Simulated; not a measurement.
**Replacing Sc by Na in ScBi**

```xyz
2
Lattice="0.0000 2.9766 2.9766 2.9766 0.0000 2.9766 2.9766 2.9766 0.0000" Properties=species:S:1:pos:R:3 pbc="T T T"
Sc    0.0000    0.0000    0.0000
Bi    2.9766    2.9766    2.9766
```

Computed with plane-wave PAW DFT: PBE, 420 eV cutoff, 10×10×10 Γ-centred mesh, fermi-dirac occupations of width 0.100 eV. Spin: none. Single points at fixed atoms.

Now every Sc is replaced by Na on the same fractional sites, and the cell goes from 26.37 to 29.14 Å³ an atom (a = 4.352 Å, b = 4.352 Å, c = 4.352 Å, α = 60.00°, β = 60.00°, γ = 60.00°; 10×10×10 Γ-centred mesh, gaussian occupations of width 0.083 eV).

Q: What changes?

A: The runs give:

```
                  quantity    ScBi   NaBi
            pressure (GPa)     2.5    2.9
formation energy (eV/atom)  -0.674  0.200
```

Mean Bader charges in e: Sc +1.42 becomes Na +0.73; Bi -1.42 → -0.73. Na is less electronegative than Sc (Pauling 0.93 against 1.36); its site ends 0.69 e more negative, though valence and size count here beside electronegativity; the Bi atoms balance it. Neither shows a clear gap on its mesh. At these unrelaxed cells the formation energy of ScBi is the lower, by 0.87 eV an atom.

Origins: ScBi, a known structure type with other elements put in, at an estimated volume; NaBi, a known structure type with other elements put in, at an estimated volume. An invented cell need not be a known compound.

Caveats: atoms and cells are not relaxed; pressure is positive in compression; a dash marks a value that doesn't apply or isn't given.

Run times: of two timed runs behind this (inputs of 2 atoms), the shorter needed 10 s of wall time and the longer 12 s, on one thread (processor not recorded). The program was a development build.
